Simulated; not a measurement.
Input and command of a plane-wave DFT calculation:

```yaml
crystal:
  lattice:
    - [5.6885131741, 0.0, 0.0]
    - [0.0, 5.6885131741, 0.0]
    - [0.0, 0.0, 5.6885131741]
  atoms:
    - { symbol: Si, position: [0.0, 0.0, 0.0] }
    - { symbol: I, position: [0.5, 0.0, 0.0] }
    - { symbol: I, position: [0.0, 0.5, 0.0] }
    - { symbol: I, position: [0.0, 0.0, 0.5] }
basis:
  ecutwfc: 420
kpoints:
  mp_grid: { grid: [8, 8, 8] }
hamiltonian:
  xc: pbe
scf:
  occupations: { method: gaussian, width: 0.1 }
output:
  forces: true
  stress: true
  eigenvalues: true
  write_density: true
  write_potential: true
  elf: true
  volumetric_format: npy
relax:
  adjacent_minimum: "off"
  f_tol: 0.01
  max_steps: 80
  cell: { stress_tol: 0.05 }
```

```bash
dft run input.yaml --threads 1 --pin off --max-ram 2560MiB --backend cpu --events-out ev --progress --plain --runs-dir out
```

Processor: Arm Neoverse N1, 1 thread, on a host shared with other jobs.

**Question.** How long does it run, and how much memory does it take?

**Answer.** About 110 s on 1 thread of Arm Neoverse N1 (shared host), peak memory 0.49 GiB. It solves 33 bands at 35 k points (the mesh reduced by the symmetry that the task leaves, which can be less than the crystal's) with about 3407 plane waves (on the last cell), in 21 SCF iterations over 4 ionic steps.
